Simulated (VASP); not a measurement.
A run of VASP 6.6.1 is set up as follows.

INCAR

```
PREC     = Accurate       # precision mode
ENCUT    = 520            # plane-wave cutoff, eV
EDIFF    = 1E-6           # SCF threshold, eV
ISMEAR   = 0              # smearing method
SIGMA    = 0.05           # smearing width, eV
LREAL    = F              # projectors in reciprocal space
LASPH    = T              # aspherical terms in the spheres
NELM     = 100            # most SCF steps
ALGO     = Normal         # electronic algorithm
ISIF     = 2              # what is computed and relaxed
LWAVE    = F              # write WAVECAR
LCHARG   = F              # write CHGCAR
ISPIN    = 2              # spin polarisation
MAGMOM   = 3 0 0          # initial moments
LORBIT   = 11             # projections on sites
LMAXMIX  = 4              # l up to which the mixer works
LDAU     = T              # DFT+U
LDAUTYPE = 2            
LDAUL    = 2 -1           # shell
LDAUU    = 8 0            # U, eV
LDAUJ    = 0 0          
LDAUPRINT= 1            
METAGGA  = R2SCAN         # meta-GGA
LMIXTAU  = T            
NBANDS   = 23             # bands
```

KPOINTS

```
regular mesh
0
Gamma
  5 5 5
```

POSCAR

```
CrTe2
1.0
    0.0000000000      3.2595951400      3.2595951400
    3.2595951400      0.0000000000      3.2595951400
    3.2595951400      3.2595951400      0.0000000000
Cr Te
1 2
Direct
    0.0000000000      0.0000000000      0.0000000000
    0.2500000000      0.2500000000      0.2500000000
    0.7500000000      0.7500000000      0.7500000000
```

Potentials or basis: VASP PAW PBE potentials, release 64 (Cr_pv, Te).

The run is started by

```console
$ cat potpaw_PBE.64/Cr_pv/POTCAR potpaw_PBE.64/Te/POTCAR > POTCAR
$ mpirun -np 1 vasp_std > vasp.out
```

**Question.** Predict the band gap on the k mesh.

**Answer.** None (metal or under the smearing width).

**Question.** Estimate the site moments.

**Answer.** Cr +4.33; Te -0.20 μB.

Eigenvalues of the final occupation matrices:
| site | spin | trace | eigenvalues |
| --- | --- | --- | --- |
| site 1 d | 1 | 4.36 | 0.85 0.85 0.85 0.90 0.90 |
| site 1 d | 2 | 0.11 | 0.01 0.01 0.03 0.03 0.03 |

Caveat: a cell with one magnetic atom can't hold antiferromagnetic order, which such compounds often take; the U is typed as a test and isn't derived for this compound. Spin-orbit coupling is left out, which matters for the levels of Te.

The r2SCAN+U single point behind this (3 atoms in its input) took 2 min of wall time on one MPI rank of Intel Xeon Platinum 8488C (Sapphire Rapids). The host was shared, so the time is rough.
